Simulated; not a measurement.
# Two states of SbRu

```xyz
4
Lattice="2.8365 2.8365 0.0000 -2.8365 2.8365 0.0000 0.0000 0.0000 5.6730" Properties=species:S:1:pos:R:3 pbc="T T T"
Ru    0.0000    0.0000    0.0000
Ru    0.0000    2.8365    2.8365
Sb    0.0000    0.0000    2.8365
Sb    0.0000    2.8365    0.0000
```

The numbers come from plane-wave PAW DFT: PBE, with U_eff = 2.66 eV on Ru d (all-electron-ortho-atomic projectors), 420 eV, 6×6×4 Γ-centred k points, gaussian occupations (width 0.0839 eV). Nothing was relaxed.

State A: Ru1 down, Ru2 up (collinear spin). State B: Ru1 up, Ru2 up (collinear spin).

Which state is lower, and how do they differ?

State A is lower by 12.3 meV an atom at zero smearing.

| state | free energy (meV/atom) | largest moment in a small sphere (μB) | net moment (μB/cell) | gap on mesh (eV) | pressure (GPa) | largest force (eV/Å) |
| --- | --- | --- | --- | --- | --- | --- |
| A | 0.0 | 1.47 | 0.00 | metal | -7.7 | 0.00 |
| B | 12.6 | 1.32 | 2.57 | metal | -8.1 | 0.00 |

Origin: a known structure type with other elements, at an estimated volume, so it need not be a known compound.

Time and hardware: of two timed runs behind this (inputs of 4 atoms), the shorter took 2.4 min of wall time and the longer 3.2 min, on one thread (processor not recorded). The program was a development build.
